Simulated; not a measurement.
# Zn started on a B site in zincblende BAs, 64 atoms, charge 0

Computed with DFT, PBEsol, PAW, plane waves.

Command:

```sh
dft run in.yaml --threads 8 --pin off --max-ram 118750MiB --runs-dir r --events-out ev --progress --plain --backend cuda --devices 0,
```

The input less its lattice and atoms (starting moments on atoms near the defect: 1 μB in all):

```yaml
crystal:
  symmetry: { detect: false }
kpoints:
  mp_grid: { grid: [1, 1, 1], shift: [0.25, 0.25, 0.25] }
hamiltonian:
  xc: pbesol
magnetization:
  spin_polarized: true
scf:
  occupations: { method: fermi_dirac, width: 0.01 }
relax:
  f_tol: 0.03
  max_steps: 80
  escape_saddle: false
  adjacent_minimum: "off"
output:
  forces: true
  eigenvalues: true
  populations: true
```

Start:

```
B Zn As
1.0
     9.53576    0.00000    0.00000
     0.00000    9.53576    0.00000
     0.00000    0.00000    9.53576
B Zn As
31 1 32
Direct
  0.99691 0.99899 0.99956
  0.99996 0.00063 0.50549
  0.00152 0.49845 0.00017
  0.00199 0.50062 0.49725
  0.49844 0.99953 0.00296
  0.50053 0.99871 0.50071
  0.50055 0.49833 0.00140
  0.25187 0.24810 0.00213
  0.25365 0.24977 0.50082
  0.24817 0.75167 0.00205
  0.25471 0.75694 0.49848
  0.74911 0.24944 0.00429
  0.74892 0.24649 0.49920
  0.75385 0.75196 0.99717
  0.74525 0.75164 0.50069
  0.24651 0.99913 0.24771
  0.24873 0.99680 0.74625
  0.25611 0.49828 0.25329
  0.24927 0.50115 0.75506
  0.74465 0.99755 0.24843
  0.75126 0.00293 0.74812
  0.75083 0.50140 0.24865
  0.74684 0.50150 0.74799
  0.00109 0.24739 0.25048
  0.99896 0.25273 0.74868
  0.00127 0.75366 0.25026
  0.00231 0.74696 0.74855
  0.50136 0.24860 0.24989
  0.49615 0.25171 0.74720
  0.49906 0.75030 0.24827
  0.50189 0.74745 0.75171
  0.50313 0.50084 0.50013
  0.12446 0.12766 0.12639
  0.12718 0.12241 0.62333
  0.12383 0.62532 0.12573
  0.12332 0.62591 0.62296
  0.62783 0.12640 0.12563
  0.62355 0.12685 0.62447
  0.62273 0.62771 0.12504
  0.62363 0.62659 0.62443
  0.37429 0.37483 0.12527
  0.37434 0.37768 0.62535
  0.37469 0.87341 0.12197
  0.37292 0.87359 0.62665
  0.87470 0.37523 0.12481
  0.87432 0.37602 0.62465
  0.87709 0.87582 0.12786
  0.86991 0.87716 0.62170
  0.37069 0.12899 0.37868
  0.37593 0.12692 0.87338
  0.37489 0.62484 0.37533
  0.37428 0.62326 0.87254
  0.87254 0.12395 0.37665
  0.87381 0.12283 0.87141
  0.87375 0.62379 0.37745
  0.87175 0.62161 0.87791
  0.12441 0.37267 0.37243
  0.12510 0.37430 0.87555
  0.12646 0.87303 0.37666
  0.12922 0.87745 0.87320
  0.62284 0.37404 0.37638
  0.62469 0.37686 0.87344
  0.62561 0.87510 0.37423
  0.62664 0.87416 0.87220
```

Steps:

```csv
step,energy less the first (eV),largest force component (eV/Å)
start,0.000,3.505
1,-2.538,0.610
2,-2.682,0.280
3,-2.706,0.124
4,-2.708,0.006
```

A structure on the way, about -2.54 eV from the start:

```xyz
64
Lattice="9.5358 0.0000 0.0000 0.0000 9.5358 0.0000 0.0000 0.0000 9.5358" Properties=species:S:1:pos:R:3 pbc="T T T"
B     9.5235    9.5346    9.5281
B     0.0019    0.0002    4.7913
B     0.0027    4.7614    0.0054
B     0.0022    4.7748    4.7574
B     4.7671    9.5304    0.0058
B     4.7710    9.5322    4.7734
B     4.7698    4.7617    0.0026
B     2.3854    2.3797    0.0133
B     2.3728    2.3384    4.7652
B     2.3822    7.1683    0.0053
B     2.3707    7.2091    4.7615
B     7.1446    2.3729    0.0171
B     7.1846    2.3355    4.7612
B     7.1734    7.1531    9.5231
B     7.1661    7.1987    4.7712
B     2.3635    0.0043    2.3772
B     2.3703    9.5142    7.1416
B     2.3746    4.7647    2.3614
B     2.3518    4.7731    7.2063
B     7.1369    9.5196    2.3761
B     7.1559    0.0166    7.1492
B     7.1940    4.7711    2.3452
B     7.1739    4.7759    7.1795
B     0.0147    2.3758    2.3842
B     9.5315    2.3929    7.1562
B     0.0014    7.1674    2.3842
B     0.0069    7.1391    7.1429
B     4.7763    2.3436    2.3498
B     4.7486    2.3591    7.1729
B     4.7656    7.1759    2.3398
B     4.7728    7.1728    7.1961
Zn    4.7691    4.7697    4.7686
As    1.1844    1.1998    1.1939
As    1.1790    1.1702    5.9629
As    1.1725    5.9774    1.1742
As    1.1760    5.9647    5.9578
As    5.9706    1.1772    1.1831
As    5.9527    1.2031    5.9561
As    5.9531    5.9671    1.1882
As    6.0567    6.0775    6.0642
As    3.5781    3.5771    1.1908
As    3.4601    3.4906    6.0556
As    3.5631    8.3641    1.1722
As    3.5647    8.3415    5.9633
As    8.3529    3.5658    1.1768
As    8.3443    3.5767    5.9632
As    8.3548    8.3469    1.1940
As    8.3403    8.3705    5.9596
As    3.5672    1.2015    3.5841
As    3.5651    1.1861    8.3561
As    3.4692    6.0561    3.4744
As    3.5659    5.9547    8.3395
As    8.3555    1.1772    3.5728
As    8.3323    1.1844    8.3336
As    8.3358    5.9613    3.5795
As    8.3548    5.9582    8.3644
As    1.1860    3.5712    3.5727
As    1.1729    3.5752    8.3634
As    1.1792    8.3544    3.5711
As    1.1939    8.3483    8.3370
As    6.0558    3.4673    3.4636
As    5.9552    3.5821    8.3419
As    5.9532    8.3489    3.5670
As    5.9704    8.3545    8.3520
```

End:

```
B Zn As
1.0
     9.53576    0.00000    0.00000
     0.00000    9.53576    0.00000
     0.00000    0.00000    9.53576
B Zn As
31 1 32
Direct
  0.99999 0.99984 0.00009
  0.99988 0.99972 0.50105
  0.99971 0.50014 0.99985
  0.99970 0.49985 0.49983
  0.50106 0.99975 0.00004
  0.49967 0.00002 0.49983
  0.49967 0.49986 0.99986
  0.24974 0.25002 0.00033
  0.24624 0.24645 0.50080
  0.25010 0.74947 0.99983
  0.24717 0.75229 0.50016
  0.74973 0.25001 0.99956
  0.75311 0.24703 0.49907
  0.74979 0.74993 0.99988
  0.75340 0.75335 0.50157
  0.25047 0.00022 0.25063
  0.24999 0.99965 0.74963
  0.24668 0.50001 0.24683
  0.24522 0.49830 0.75460
  0.74953 0.99961 0.25011
  0.74956 0.00029 0.74972
  0.75454 0.49815 0.24538
  0.75318 0.50172 0.75331
  0.00022 0.24991 0.24977
  0.99945 0.25003 0.74987
  0.99967 0.74948 0.25023
  0.99965 0.74997 0.74997
  0.50077 0.24640 0.24634
  0.49921 0.24730 0.75291
  0.50014 0.75207 0.24757
  0.50141 0.75339 0.75355
  0.50186 0.49962 0.50181
  0.12504 0.12531 0.12517
  0.12269 0.12337 0.62464
  0.12263 0.62503 0.12283
  0.12425 0.62479 0.62519
  0.62447 0.12339 0.12292
  0.62427 0.12596 0.62433
  0.62500 0.62468 0.12459
  0.63677 0.63785 0.63702
  0.37520 0.37524 0.12490
  0.36063 0.36472 0.63587
  0.37449 0.87717 0.12304
  0.37555 0.87506 0.62505
  0.87734 0.37555 0.12231
  0.87421 0.37573 0.62481
  0.87443 0.87509 0.12503
  0.87649 0.87726 0.62465
  0.37539 0.12594 0.37550
  0.37450 0.12374 0.87666
  0.36140 0.63662 0.36199
  0.37506 0.62489 0.87446
  0.87658 0.12366 0.37471
  0.87437 0.12537 0.87457
  0.87423 0.62485 0.37521
  0.87677 0.62504 0.87699
  0.12461 0.37522 0.37530
  0.12207 0.37556 0.87756
  0.12272 0.87727 0.37474
  0.12484 0.87510 0.87464
  0.63564 0.36463 0.36117
  0.62468 0.37580 0.87442
  0.62489 0.87505 0.37576
  0.62447 0.87723 0.87669
```

The run converged.

Time: 9.2 s of wall time on one NVIDIA GB300 with 8 processor threads, on a host shared with other runs; peak host memory 2 GiB.

(1) How much energy did the relaxation gain, and which atom moved most?

The moment started at 1 μB and ended at 1.0 μB; no other spin state is shown. The one k point has no symmetry partners, which can distort the end along one axis.

## Answers

(1) 2.71 eV in 4 steps, from a start with small random displacements; atom 51 (As) moved 0.21 Å, the median atom 0.04 Å (drift of the whole cell removed).
